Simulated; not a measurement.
## Structure search for YbSi2Os2

Computed with DFT PBE, scalar-relativistic, plane waves, PAW. Settings: cutoff 420 eV, Γ-centred meshes spaced at most about 0.3 Å⁻¹, and about 0.25 Å⁻¹ or finer for metals (2π included), Gaussian smearing. No spin polarisation.

Formation energies are uncorrected and refer to the elements' standard structures at the same level.

These are static total energies at zero pressure. Larger cells and other orderings weren't all tried, so the list isn't exhaustive. These runs have no spin–orbit coupling, which can matter for Os. The 4f shell of Yb is treated without a Hubbard U.

Invented guesses and database cells were relaxed alike, and ends that match in structure were merged. ΔE counts from the first row. Coordination counts Si atoms around Os and Yb (those within 1.25 times the shortest such distance or 1.15 times the sum of covalent radii, 1.27 where that leaves under three; a plus sign parts nearer from farther groups). The ends were matched against large subsets of the Crystallography Open Database and the Materials Project, so a missing match doesn't prove that a structure is unreported.

| # | reached from | type and space group | atoms | Å³/atom | coordination | ΔE (meV/atom) | gap on mesh (eV) | in databases |
| --- | --- | --- | --- | --- | --- | --- | --- | --- |
| 1 | a cell as deposited in COD | I4/mmm (No. 139) | 5 | 16.9 | Yb 8+2, Os 4 | 0 | 0.00 | COD |
| 2 | BaP2Ru2 type (I4/mmm) | I4/mmm (No. 139) | 5 | 17.3 | Yb 8, Os 4 | 226 | 0.00 | no match |
| 3 | MgAl2C2 type (P-3m1) | P-3m1 (No. 164) | 5 | 18.5 | Yb 6, Os 4 | 327 | 0.00 | no match |

The lowest: Space group I4/mmm (No. 139), tetragonal, a = 4.156 Å, c = 9.770 Å. Around Yb lie 8 Si at 3.19 Å, 8 Os at 3.21 Å and 2 Si at 3.64 Å; Si has 4 Os at 2.40 Å, 1 Si at 2.49 Å, 4 Yb at 3.19 Å and 1 Yb at 3.64 Å; Os is surrounded by 4 Si at 2.40 Å, 4 Os at 2.94 Å and 4 Yb at 3.21 Å. Its energy over the elements is −0.58 eV/atom. It is a structure that the Crystallography Open Database (COD) lists. Of its COD entry: the entry's cell lengths or inner coordinates differ somewhat from later room-temperature determinations; the cell shown is relaxed.

```
Yb Si Os
1.0
    -2.07794    2.07794    4.88501
     2.07794   -2.07794    4.88501
     2.07794    2.07794   -4.88501
Yb Si Os
1 2 2
Direct
  0.00000 0.00000 0.00000
  0.62750 0.62750 0.00000
  0.37250 0.37250 0.00000
  0.25000 0.75000 0.50000
  0.75000 0.25000 0.50000
```

The second: Space group I4/mmm (No. 139), tetragonal, a = 4.151 Å, c = 10.058 Å. Yb has 8 Os at 3.18 Å and 8 Si at 3.26 Å; around Si lie 4 Os at 2.45 Å, 4 Si at 2.93 Å and 4 Yb at 3.26 Å; around Os lie 1 Os at 2.44 Å, 4 Si at 2.45 Å and 4 Yb at 3.18 Å. Counting Si atoms around Os and Yb, the first has Yb 8+2, Os 4 and the second has Yb 8, Os 4. The first holds Si–Si pairs (shortest 2.49 Å); in the second the shortest Si–Si distance is 2.93 Å. Cells relaxed within their symmetry can be saddle points. Some structure types and database cells were kept out of the candidates from the start, so a known form may be missing.
